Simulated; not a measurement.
# Property card for GaB₃Sb₄

Method: DFT PBE, scalar-relativistic, plane waves, PAW.

Cutoff 420 eV; k points 8×8×8 on the computed 8-atom cell (Γ-centred); Gaussian smearing, width 0.10 eV; no spin polarisation.

The structure is relaxed at this level of theory with its symmetry kept, and needn't be the ground state of this composition.

```xyz
8
Lattice="5.5148 0.0000 0.0000 0.0000 5.5148 0.0000 0.0000 0.0000 5.5148" Properties=species:S:1:pos:R:3 pbc="T T T"
Ga    2.7574    2.7574    2.7574
B     0.0000    0.0000    2.7574
B     0.0000    2.7574    0.0000
B     2.7574    0.0000    0.0000
Sb    1.2961    1.2961    1.2961
Sb    1.2961    4.2186    4.2186
Sb    4.2186    1.2961    4.2186
Sb    4.2186    4.2186    1.2961
```

| Property | Result |
| --- | --- |
| Space group | P-43m (No. 215) |
| Volume per atom | 141.5 bohr³ |
| Formation energy from the elements' standard states (uncorrected) | +0.375 eV/atom |
| Kohn–Sham band gap | none (metal) |
| Density of states at the Fermi level | 0.1 states/eV per cell |
| Orbital (Löwdin) character within 0.5 eV of the Fermi level | Sb 5p 42 %, B 2p 29 %, Ga 4p 11 %, B 2s 9 % |
| Bader charge by site (e) | Ga (1 in the cell) 0.20, B (3 in the cell) -0.41, Sb (4 in the cell) 0.26 |

Spin-orbit coupling is left out, which matters for the bands of heavy elements.

The cell was found from a structure generator's guess, not taken from experiment. Löwdin shares on free-atom orbitals overweight diffuse shells.

Wall time of the runs with 8 atoms in the input, where recorded: PBE cell relaxation, 3.1 min; PBE single point, 4.6 min. They ran on one thread of Arm Neoverse V1. Launch command: `dft run input.yaml --threads 1 --pin off --max-ram 2560MiB --backend cpu --events-out ev --progress --plain --runs-dir out`. Each time covers all that its run computed. The hosts were shared with other jobs. The program was a development build.
